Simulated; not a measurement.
# Two states of EuAg$_{2}$Ge$_{2}$

```xyz
5
Lattice="4.3479 0.0000 0.0000 2.2012 5.9756 0.0000 0.0000 0.0000 15.0513" Properties=species:S:1:pos:R:3 pbc="T T T"
Eu    4.2477    0.2373    0.5749
Ag    2.2488    4.4466    3.4506
Ag    4.2517    3.5739    1.4483
Ge    2.1989    2.1135    2.0378
Ge    4.4582    5.7269    2.9299
```

The numbers come from plane-wave PAW DFT: r2SCAN, 500 eV, 5×3×1 (shifted by 0.5, 0, 0 steps) k points, fermi-dirac occupations (width 0.0122 eV). Nothing was relaxed.

State A: Eu1 up (collinear spin). State B: no moments (no spin polarisation).

Q: Compare the two self-consistent states.

A: State A is lower by 1546.1 meV an atom at zero smearing.

```tsv
state	free energy (meV/atom)	largest moment in a small sphere (μB)	net moment (μB/cell)	gap on mesh (eV)	pressure (GPa)	largest force (eV/Å)
A	0.0	6.93	7.53	metal	-0.8	0.71
B	1545.8	0.00	0.00	metal	-1.3	1.29
```

Origin: a slab in vacuum, so it need not be a known compound. Caveats: the exchange-correlation potential is rough where the density is thin; the k mesh is coarse if the cell is a metal; stress is the mean over slab and vacuum; f shells without a U or exact exchange are poorly placed; open f shell without moments.

Run times: of two timed runs behind this (inputs of 5 atoms), the shorter took 2.1 min of wall time and the longer 16 min, on one thread (processor not recorded). The program was a development build.
